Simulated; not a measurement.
Level of theory: DFT PBE, scalar-relativistic, plane waves, PAW. All cells share a 420 eV cutoff and Γ-centred k meshes spaced at most about 0.3 Å⁻¹ (about 0.25 or finer for metals, 2π included). No spin polarisation.

These are static total energies at zero pressure.

Question: Which of these relaxed structures of La4NbO3 is the lowest in energy?
A.

```cif
data_structure
_symmetry_space_group_name_H-M 'R-3m:H'
_symmetry_Int_Tables_number 166
_cell_length_a 3.6040
_cell_length_b 3.6040
_cell_length_c 42.9476
_cell_angle_alpha 90.000
_cell_angle_beta 90.000
_cell_angle_gamma 120.000
_cell_volume 483.10
loop_
_atom_site_label
_atom_site_type_symbol
_atom_site_symmetry_multiplicity
_atom_site_Wyckoff_symbol
_atom_site_fract_x
_atom_site_fract_y
_atom_site_fract_z
_atom_site_occupancy
La1 La 6 c 0.00000 0.00000 0.13147 1
La2 La 6 c 0.33333 0.66667 0.06063 1
Nb1 Nb 3 a 0.00000 0.00000 0.00000 1
O1 O 6 c 0.66667 0.33333 0.09686 1
O2 O 3 b 0.33333 0.66667 0.16667 1
```

B.

```cif
data_structure
_symmetry_space_group_name_H-M 'Pmm2'
_symmetry_Int_Tables_number 25
_cell_length_a 3.9864
_cell_length_b 8.6102
_cell_length_c 5.6530
_cell_angle_alpha 90.000
_cell_angle_beta 90.000
_cell_angle_gamma 90.000
_cell_volume 194.03
loop_
_atom_site_label
_atom_site_type_symbol
_atom_site_symmetry_multiplicity
_atom_site_Wyckoff_symbol
_atom_site_fract_x
_atom_site_fract_y
_atom_site_fract_z
_atom_site_occupancy
La1 La 1 a 0.00000 0.00000 0.10443 1
La2 La 2 h 0.50000 0.71901 0.47314 1
La3 La 1 b 0.00000 0.50000 0.99439 1
Nb1 Nb 1 c 0.50000 0.00000 0.71118 1
O1 O 2 g 0.00000 0.71183 0.24617 1
O2 O 1 d 0.50000 0.50000 0.75138 1
```

Answer: A. The other, B, lies 118 meV/atom higher. Forms: A R-3m; B Pmm2. Counting O atoms around La and Nb (those within 1.25 times the shortest such distance or 1.15 times the sum of covalent radii, 1.27 where that leaves under three; the shortest distance is added where it exceeds 1.18 times the sum of covalent radii; a slash parts the counts of unlike sites): A has La 3/6, Nb 6 from 4.7 Å; B has La 2/3/4, Nb 10 from 4.1 Å. Both come from invented guesses.

In R-3m, Pmm2 an odd number of electrons in the primitive cell allows no gap without spin; a larger cell or a magnetic state could open one. A magnetic state wasn't ruled out in cells without spin, among them R-3m, Pmm2. Cells relaxed within their symmetry can be saddle points. Some structure types and database cells were kept out of the candidates from the start, so a known form may be missing.
